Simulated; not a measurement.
Equation of state of lutetium, beta-Sn type

All numbers below come from an electronic-structure code, DFT, RPBE, plane waves (420 eV) with PAW, scalar-relativistic. The PAW files were generated under PBE, with cores re-solved for the functional.

The cell is scaled uniformly from the relaxed one, with fractional coordinates and shape fixed. Energies are extrapolated to zero smearing, pressures are those at the given smearing. Because the bonds are stretched with the cell, B₀ of this curve lies above the true bulk modulus of such a structure. Magnetic state: spin not included.

```json
{"V (Å³/atom)": "28.166", "E − E₀ (meV/atom)": "58.5", "P (GPa)": "5.40"}
{"V (Å³/atom)": "29.446", "E − E₀ (meV/atom)": "24.3", "P (GPa)": "3.29"}
{"V (Å³/atom)": "30.726", "E − E₀ (meV/atom)": "5.7", "P (GPa)": "1.52"}
{"V (Å³/atom)": "32.007", "E − E₀ (meV/atom)": "0.0", "P (GPa)": "0.03"}
{"V (Å³/atom)": "33.287", "E − E₀ (meV/atom)": "5.3", "P (GPa)": "-1.23"}
{"V (Å³/atom)": "34.567", "E − E₀ (meV/atom)": "19.9", "P (GPa)": "-2.29"}
{"V (Å³/atom)": "35.848", "E − E₀ (meV/atom)": "42.2", "P (GPa)": "-3.17"}
```

(1) Fit a third-order Birch-Murnaghan equation.

Answers

(1) V₀ = 31.99 Å³/atom, B₀ = 34 GPa, B₀′ = 3.3.

Timing: 7 timed runs behind this (RPBE equation of state; inputs of 2 atoms) took 8.6 to 16 s of wall time each (median 11 s), on 2 threads of Intel Xeon 6975P-C (Granite Rapids). The hosts were shared, so the times are rough. The program was a development build.
